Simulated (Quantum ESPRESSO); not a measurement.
## CrN in Quantum ESPRESSO: the effect of functional

The system is CrN.

```
CELL_PARAMETERS angstrom
0.00000 2.60648 2.60648
2.60648 0.00000 2.60648
2.60648 2.60648 0.00000
ATOMIC_POSITIONS crystal
Cr 0.00000 0.00000 0.00000
N 0.25000 0.25000 0.25000
Cr 0.50000 0.50000 0.50000
N 0.75000 0.75000 0.75000
```

The cell comes from a database or a generator and needn't be the stable form of this composition.

Alike in all runs:

```yaml
Program: Quantum ESPRESSO 7.5
Task: single point
Potentials_or_basis: PseudoDojo 0.4.1 SR LDA stringent
Cutoff: 1633 eV
Density_cutoff: 6531 eV
k_mesh: 4 × 4 × 4
Occupations: gaussian, width 0.05 eV
Spin: collinear spin, antiferromagnetic start
Starting_moments: "[3.0, 0.0, -3.0, -0.0] μB"
Hubbard_terms: Cr d U = 3 eV
```

Task: One run gave: pressure 0.4 GPa. Which functional did it use?
A. revPBE
B. PBEsol
C. PBE
D. RPBE
E. LDA

Result: B.

```tsv
functional	pressure (GPa)
LDA	-10.3
PBEsol	0.4
PBE	11.9
revPBE	16.7
RPBE	18.4
PW91	11.8
```

Caveats: all runs use coarse meshes; the potentials were made for another functional, which shifts forces and pressure (some runs).

Timing: 6 timed runs behind this (inputs of 4 atoms) took 27 to 31 s of wall time each (median 29 s), on 2 MPI ranks of Arm Neoverse V2. Of these: LDA+U single point, 27 s; PBEsol+U single point, 29 s; PW91+U single point, 30 s; PBE+U single point, 31 s. Each time covers all that its run computed. The hosts were shared with other jobs.
